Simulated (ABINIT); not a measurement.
Runs of ABINIT 10.8.3 (patched build) on Al2BP. It takes space group P3m1 (No. 156, trigonal). Conventional cell: a = 3.431 Å, b = 3.431 Å, c = 6.675 Å, α = 90.00°, β = 90.00°, γ = 120.00°. Al (site symmetry 3m) is surrounded by 1 B at 2.08 Å and 3 P at 2.35 Å. Al (site symmetry 3m) is surrounded by 3 B at 2.21 Å and 1 P at 2.37 Å. Around B (site symmetry 3m) lie 4 Al at 2.08 to 2.21 Å. Around P (site symmetry 3m) lie 4 Al at 2.35 to 2.37 Å. The cell was built by a generator and needn't be a form met in nature.

```tsv
level	potentials or basis	cell	cutoff (eV)	gap on the mesh (eV)	pressure (GPa)	largest force (eV/Å)
PBEsol	PseudoDojo NC SR PBEsol v0.4.1 standard	as given	925	none	0.6	0.07
BLYP	PseudoDojo NC SR PBE v0.4.1 standard	cell stretched	762	none	-0.3	0.45
PBE	PseudoDojo NC SR PBE v0.5 standard	as given	1034	none	(a)	0.06
PBEsol	PseudoDojo NC SR PBEsol v0.4 stringent	as given	1034	none	0.6	0.07
```

Alike in all rows: task single point; no spin polarisation; k mesh 7 × 7 × 3; smearing fermi-dirac 0.05 eV.

**Question.** Estimate the missing entries.

**Answer.** (a) 2.4.

Caveats: the potentials were made for another functional, which shifts forces and pressure (some runs).

A gap of «none» marks a metal or a gap under the smearing width.

Wall times with 4 atoms in the input: PBEsol single point (2 runs), 71 s each; PBE single point, 81 s; BLYP single point, 1.8 min. They ran on one thread of various AMD EPYC, Arm Neoverse and Intel Xeon processors. Launch command: `abinit run.abi > log 2>&1`. The times give a sense of scale, and aren't a controlled comparison. The hosts were shared, so the times are rough.
